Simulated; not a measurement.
Structure search for La₂Ge₂W

Theory: DFT PBE, scalar-relativistic, plane waves, PAW. All cells share a 420 eV cutoff and Γ-centred k meshes spaced at most about 0.3 Å⁻¹ (about 0.25 or finer for metals, 2π included). No spin polarisation.

The zero of energy is the elements' standard structures at the same level; no fitted shifts are applied.

Temperature and zero-point effects are left out. Larger cells and other orderings weren't all tried, so the list isn't exhaustive. These runs have no spin–orbit coupling, which can matter for W.

Invented guesses were relaxed alike, and ends that match in structure were merged. ΔE counts from the first row. Coordination counts Ge atoms around La and W (those within 1.25 times the shortest such distance or 1.15 times the sum of covalent radii, 1.27 where that leaves under three; a plus sign parts nearer from farther groups; the shortest distance is added where it exceeds 1.18 times the sum of covalent radii; a slash parts the counts of unlike sites). The ends were matched against large subsets of the Crystallography Open Database and the Materials Project, so a missing match doesn't prove that a structure is unreported.

```tsv
#	reached from	type and space group	atoms	Å³/atom	coordination	ΔE (meV/atom)	gap on mesh (eV)	in databases
1	YbMg2Bi2 type (P-3m1)	P-3m1 (No. 164)	5	28.6	La 4, W 6	0	0.00	no match
2	Na2HgO2 type (I4/mmm)	I4/mmm (No. 139)	5	26.4	La 5, W 2	164	0.00	no match
3	HoGe2Pd2 type (I4/mmm)	I4/mmm (No. 139)	5	25.1	La 4, W 8+16 from 5.1 Å	438	0.00	no match
4	random cell	P6/mmm (No. 191)	5	32.7	La 6, W 6	477	0.00	no match
5	HoP2Ru2 type (I4/mmm)	I4/mmm (No. 139)	5	23.1	La 4, W 8	831	0.00	no match
6	random cell	P4/mmm (No. 123)	5	24.8	La 2/8 from 4.0 Å, W 8	1346	0.00	no match
```

The lowest: Space group P-3m1 (No. 164), trigonal, a = 4.436 Å, c = 8.393 Å. Around La lie 4 Ge at 2.98–3.12 Å and 3 W at 3.46 Å; Ge has 3 W at 2.68 Å, 4 La at 2.98–3.12 Å and 3 Ge at 3.02 Å; W has 6 Ge at 2.68 Å and 6 La at 3.46 Å. Its energy over the elements is −0.13 eV/atom. A negative formation energy is needed for stability but isn't enough: competing phases decide. An observed structure of this formula, if there is one, may be missing.

```yaml
crystal:
  lattice:
    - [4.43636, 0.00000, 0.00000]
    - [-2.21818, 3.84200, 0.00000]
    - [0.00000, 0.00000, 8.39311]
  atoms:
    - { symbol: La, position: [0.66667, 0.33333, 0.27686] }
    - { symbol: La, position: [0.33333, 0.66667, 0.72315] }
    - { symbol: Ge, position: [0.66667, 0.33333, 0.90455] }
    - { symbol: Ge, position: [0.33333, 0.66667, 0.09545] }
    - { symbol: W, position: [0.00000, 0.00000, 0.00000] }
```

The second: Space group I4/mmm (No. 139), tetragonal, a = 4.274 Å, c = 14.443 Å. La has 5 Ge at 3.04–3.12 Å, 1 La at 3.40 Å and 4 W at 3.47 Å; around Ge lie 1 W at 2.48 Å and 5 La at 3.04–3.12 Å; around W lie 2 Ge at 2.48 Å and 8 La at 3.47 Å. Counting Ge atoms around La and W, the first has La 4, W 6 and the second has La 5, W 2. Cells relaxed within their symmetry can be saddle points. Some candidate types were left out of the draw beforehand, so a known form may be missing.
